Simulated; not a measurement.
An ordered 4-atom cell of GePbS2 on the rocksalt lattice (R-3m), relaxed with r2SCAN, was run under altered settings. All numbers are computed, without spin polarisation but where a row says otherwise.

```
Ge Pb S
1.0
     2.00470    1.15741    6.62524
    -2.00470    1.15741    6.62524
     0.00000   -2.31482    6.62524
Ge Pb S
1 1 2
Direct
  0.00000 0.00000 0.00000
  0.50000 0.50000 0.50000
  0.25894 0.25894 0.25894
  0.74106 0.74106 0.74106
```

The base run's other keys:
```yaml
kpoints:
  mp_grid: { grid: [4, 4, 4] }
hamiltonian:
  xc: hse06
scf:
  occupations: { method: fermi_dirac, width: 0.02 }
  n_extra_bands: 5
```

It takes 20 iterations with 1799 plane waves at 420 eV and 13 k points, and leaves a mean stress of -0.20 GPa. The gap over this mesh is 0.483 eV. It ran on 4 threads of Arm Neoverse N1, with other jobs on the host.

Outcomes, with energy and stress as changes against the base:
```
                                 setting    outcome  ΔF (meV/atom)  Δ mean stress (GPa)  gap on the mesh (eV)  iterations  wall time
                    hamiltonian.xc: pbe0  converged              –                 +0.1                 1.073          23       38 s
PBE hybrid, exx coeff 0.5, omega 0.5 1/Å  converged              –                 -0.5                 0.335          25       42 s
PBE hybrid, exx coeff 1.5, omega 0.1 1/Å    refused              –                    –                     –           –     0.04 s
                          accuracy: high  converged            0.0                  0.0                 0.483          20       36 s
```
A dash marks a value that wasn't obtained or can't be compared. Stress is positive in compression. The base took 35 s.

- hamiltonian.xc: pbe0. The mean stress moves by +0.1 GPa and the gap on the mesh by +0.590 eV (to 1.073). It's another functional on the same cell, so totals aren't comparable.
- PBE hybrid, exx coeff 0.5, omega 0.5 1/Å. That is 50 % exact exchange, screened with ω = 0.5 1/Å, against HSE06's 25 % screened at 0.208 1/Å. The mean stress moves by -0.5 GPa and the gap on the mesh by -0.148 eV (to 0.335). Totals of different functionals aren't comparable.
- PBE hybrid, exx coeff 1.5, omega 0.1 1/Å. The program doesn't start. Error: invalid value for `hamiltonian.xc.exx.coeff`: must be finite and in (0, 1]; got 1.5

Within 1 meV an atom, 0.1 GPa and 0.005 eV of the base stay: accuracy: high.

Spin-orbit coupling is left out; in compounds of Pb, Bi, Tl or Hg it can lower a gap by up to about 1 eV, split its edges or invert the bands.

The stress of a hybrid is loosely converged in these runs.
